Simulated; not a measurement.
Level of theory: DFT PBE, scalar-relativistic, plane waves, PAW. Settings: cutoff 420 eV, Γ-centred meshes spaced at most about 0.3 Å⁻¹, and about 0.25 Å⁻¹ or finer for metals (2π included), Gaussian smearing. No spin polarisation.

Energies over the elements count from the elements' standard structures at the same level (F₂ as a molecule), with no fitted energy shifts.

These are static total energies at zero pressure. Only the structures computed here compete, so a lower one can exist.

A search for YF gave 4 distinct relaxed structures. Coordination counts F atoms around Y (those within 1.25 times the shortest such distance or 1.15 times the sum of covalent radii, 1.27 where that leaves under three; a plus sign parts nearer from farther groups). Cells relaxed within their symmetry can be saddle points.

Task: What is the best candidate for YF?

Result: The one with the litharge type, space group P4/nmm (No. 129), reached from: ordered vacancies on the anion sites of fluorite. It has a = 3.712 Å, c = 5.738 Å, 19.8 Å³/atom, no gap on the mesh. Y is surrounded by 4 F at 2.40 Å; F has 4 Y at 2.40 Å and 4 F at 2.62 Å. Its energy over the elements is −2.59 eV/atom. A negative formation energy is needed for stability but isn't enough: competing phases decide. An observed structure of this formula, if there is one, may be missing.

```xyz
4
Lattice="3.7115 0.0000 0.0000 0.0000 3.7115 0.0000 0.0000 0.0000 5.7380" Properties=species:S:1:pos:R:3 pbc="T T T"
Y     1.8558    0.0000    4.2099
Y     0.0000    1.8558    1.5282
F     0.0000    0.0000    0.0000
F     1.8558    1.8558    0.0000
```

Task: How much higher is the P6_3mc structure with 20.5 Å³/atom and coordination Y 1+3 (reached from: close-packed anion layers stacked AB)?

Result: 0.30 eV/atom. It has no gap on its mesh.

Task: How much higher is the R-3m structure with 19.8 Å³/atom and coordination Y 4 (reached from: a known structure type)?

Result: 88 meV/atom. It has no gap on its mesh.
